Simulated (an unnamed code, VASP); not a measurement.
## Cr in VASP and in the unnamed code

INCAR

```
PREC = Accurate
ENCUT = 520
EDIFF = 1E-7
ISMEAR = -1
SIGMA = 0.1
LREAL = F
LASPH = T
NELM = 100
ALGO = Normal
ISIF = 2
LWAVE = F
LCHARG = F
GGA = RP
NBANDS = 12
```

File KPOINTS:

```
regular mesh
0
Gamma
  15 15 15
```

POSCAR

```
Cr
1.0
    2.3886083330      0.0000000000      0.0000000000
    0.0000000000      2.3886083330      0.0000000000
    0.0000000000      0.0000000000      2.3886083330
Cr
1
Direct
    0.0000000000      0.0000000000      0.0000000000
```

Input for the unnamed code:

```yaml
crystal:
  lattice:
    - [2.388608333, 0.0, 0.0]
    - [0.0, 2.388608333, 0.0]
    - [0.0, 0.0, 2.388608333]
  atoms:
    - { symbol: Cr, position: [0.0, 0.0, 0.0] }
hamiltonian:
  xc: rpbe
  pseudopotentials:
    kind: paw
    paw:
      Cr: "pseudopotentials/Cr.paw"
basis:
  ecutwfc: 420
  fft_grid_basis: typed
kpoints:
  mp_grid: { grid: [15, 15, 15], shift: [0, 0, 0] }
magnetization:
  spin_polarized: false
scf:
  occupations: { method: fermi_dirac, width: 0.1 }
  lower_state_search: "off"
output:
  stress: true
```

Alike in both runs: task single point; functional RPBE; k mesh 15 × 15 × 15; occupations fermi-dirac, width 0.1 eV; no spin polarisation.

|  | VASP | unnamed code |
| --- | --- | --- |
| version | VASP 6.6.1 | unnamed code |
| potentials or method | VASP PAW PBE potentials, release 64 (Cr_pv) | plane waves (420 eV) with PAW, scalar-relativistic |
| plane-wave cutoff (eV) | 520 | 420 |
| valence electrons in the cell | 12 | 14 |

|  | VASP | unnamed code | unnamed code less VASP |
| --- | --- | --- | --- |
| pressure (GPa) | -5.9 | -5.7 | +0.24 |

The two sets of potentials don't hold the same shells in valence.

Caveats: the PAW data sets were made with another functional, which shifts forces and pressure a little (VASP); the run has no spin polarisation. Spin polarisation is off, so any magnetic state and its effect on volume and gap are missing.
